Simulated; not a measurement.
**What DFT gives for RuO2F6**

```
CELL_PARAMETERS angstrom
4.99797 0.00000 0.00000
1.06697 4.93743 0.00000
0.03036 1.00817 4.95621
ATOMIC_POSITIONS crystal
Ru 0.00000 0.00000 0.00000
F 0.08929 0.23128 0.68493
F 0.91071 0.76872 0.31507
O 0.53790 0.57518 0.55197
O 0.46210 0.42482 0.44803
F 0.22848 0.68590 0.90448
F 0.77152 0.31410 0.09552
F 0.29551 0.05159 0.19543
F 0.70449 0.94841 0.80457
```

Level: PBE, spin-orbit coupling; 420 eV; 4×4×4 Γ-centred mesh; fermi-dirac occupations (width 0.1 eV); the program, fixed geometry.

The state carries no moments; the state need not be the lowest.

**Question.** What is the formation energy?

**Answer.** -1.14 eV an atom against the elements' usual phases (free molecules for gases, crystals otherwise, with no correction for O₂ or N₂), so it is bound against them; other compounds may still compete. Relaxing would lower it.

**Question.** Which element gives electrons and which takes them?

**Answer.** Bader charges in e: Ru +2.37, O +0.24, F -0.47. In the mean Ru gives up most and F takes most.

**Question.** Where is the largest force?

**Answer.** The largest is on O4 (and as large on other atoms): 3.25 eV/Å, components (1.53, 2.53, 1.37). It makes 177° with the line to a nearest neighbour, O5 at 1.13 Å, pointing away from it.

**Question.** What does the stress say?

**Answer.** The pressure is 0.9 GPa (compression positive), so with the atoms held at these fractions the cell would first expand; the forces are large, so a full relaxation may end otherwise. The principal stresses -1.5, -0.4, 4.7 GPa differ, so its shape would change too.

**Question.** What happens at the Fermi level?

**Answer.** It is a metal on this mesh, though the bands barely overlap, with about 15 states/eV a cell as the mean within 0.25 eV of the Fermi level, mostly O p (36 %), Ru d (35 %) and F p (28 %).

Origin: a known structure type with other elements, at an estimated volume, so it need not be a known compound. Caveats: started without moments under time reversal, so no moment could form; the Fermi level lies in a narrow band between gaps, which spin or distortion may split; correlation that this level lacks may open a gap in such a compound; the k mesh is coarse if the cell is a metal; atoms or cell far from equilibrium.

Time and hardware: the run behind this (9 atoms in its input) took 1.8 min of wall time on 4 threads (processor not recorded). The program was a development build.
